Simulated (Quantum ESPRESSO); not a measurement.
The system is CuO.

```xyz
4
Lattice="3.4221 0.0000 0.0000 0.0000 3.4221 0.0000 0.0000 0.0000 4.2605" Properties=species:S:1:pos:R:3 pbc="T T T"
Cu    0.0000    1.7110    0.0000
Cu    1.7110    0.0000    2.1302
O     0.0000    0.0000    1.0651
O     0.0000    0.0000    3.1953
```

Measurements of this composition are mostly on another form, of space group No. 15.

Base run:

| Item | Value |
| --- | --- |
| Program | Quantum ESPRESSO 7.5 |
| Functional | PBE |
| Potentials or basis | unnamed-code NC SR PBE |
| Cutoff | 1252 eV |
| Density cutoff | 5007 eV |
| k mesh | 8 × 8 × 6 |
| Occupations | fermi-dirac, width 0.05 eV |
| Spin | no spin polarisation |

Its results: band gap on the k mesh none (metal or under the smearing width); pressure -2.8 GPa.

Question: The run is repeated on the same cell with these changes: functional from PBE to LDA; potentials or basis from unnamed-code NC SR PBE to GBRV 1.5 LDA; cutoff from 1252 eV to 762 eV; density cutoff from 5007 eV to 6095 eV. What comes out?

Answer: Band gap on the k mesh none (metal or under the smearing width); pressure -13.6 GPa.

Caveats: the run has no spin polarisation; semilocal functionals often make such compounds metallic where correlation or magnetic order opens a gap, which also shifts bond lengths.

Wall time of the runs with 4 atoms in the input: LDA band structure, 3.1 min; PBE band structure, 4 min. They ran on one thread of Intel Xeon at 2.7 GHz. The times give a sense of scale, and aren't a controlled comparison. The hosts were shared with other jobs, which can slow a run.
